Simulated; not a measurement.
A relaxed cell of KYAgC₆N₆ is given with its symmetry left out. The cell was found from a structure generator's guess, not taken from experiment.

These are results of an electronic-structure code, DFT PBE, scalar-relativistic, plane waves, PAW, not measurements. Cutoff 420 eV, Γ-centred mesh, Gaussian smearing, collinear spin.

```
K Y Ag C N
1.0
     0.00000    5.95726    5.95726
     5.95726    0.00000    5.95726
     5.95726    5.95726    0.00000
K Y Ag C N
1 1 1 6 6
Cartesian
  8.9359 8.9359 8.9359
  0.0000 0.0000 0.0000
  5.9573 5.9573 5.9573
  2.4922 5.9573 5.9573
  5.9573 5.9573 9.4223
  5.9573 2.4922 5.9573
  9.4223 5.9573 5.9573
  5.9573 5.9573 2.4922
  5.9573 9.4223 5.9573
  3.6605 5.9573 5.9573
  5.9573 5.9573 8.2541
  5.9573 3.6605 5.9573
  8.2541 5.9573 5.9573
  5.9573 5.9573 3.6605
  5.9573 8.2541 5.9573
```

The zero of energy is the elements' standard structures at the same level (N₂ as a molecule); no fitted shifts are applied.

Problem. What space group does it have?

Solution. F-43m (No. 216). Conventional cell: a = 11.915 Å. K has 12 C at 4.24 Å and 12 N at 4.27 Å (long against covalent radii, as for large ions); Y has 6 C at 2.49 Å; Ag is surrounded by 6 N at 2.30 Å; around C lie 1 N at 1.17 Å, 1 Y at 2.49 Å, 1 Ag at 3.47 Å, 4 C at 3.52 Å, 4 N at 4.16 Å and 2 K at 4.24 Å; N is surrounded by 1 C at 1.17 Å, 1 Ag at 2.30 Å, 4 N at 3.25 Å, 1 Y at 3.66 Å, 4 C at 4.16 Å and 2 K at 4.27 Å.

Problem. How far does it lie from the elements in energy?

Solution. +0.29 eV/atom. The separate elements lie lower, so it is unstable against them.

Problem. Is it a metal?

Solution. Yes, bands cross the Fermi level on the 6×6×6 mesh.

Problem. Which magnetic moments does it keep?

Solution. 0.07 μB per atom net, the space between the atoms included; by site: Ag 0.5 μB.

Problem. From what recipe could a structure generator have reached it?

Solution. One such recipe: cyanide-bridged rock-salt net of two metals, 1 guest cations a cell (F-43m, No. 216). Other recipes can lead to the same cell.

The last run used collinear spin, a 6×6×6 mesh for its 15-atom cell and Gaussian smearing of 0.10 eV. The reference form of C is held partly by dispersion forces, which this level lacks. The magnetic state reached may not be the lowest. A structure relaxed within its symmetry needn't be a true minimum.

Wall-clock times with 15 atoms in the input, where recorded: PBE single point, 1.7 min; PBE cell relaxation (2 runs), 7.5 to 13 min each. They ran on one thread of Arm Neoverse N1. Launch command: `dft run input.yaml --threads 1 --pin off --max-ram 2560MiB --backend cpu --events-out ev --progress --plain --runs-dir out`. Each time covers all that its run computed. The hosts were shared, so the times are rough. The program was a development build.
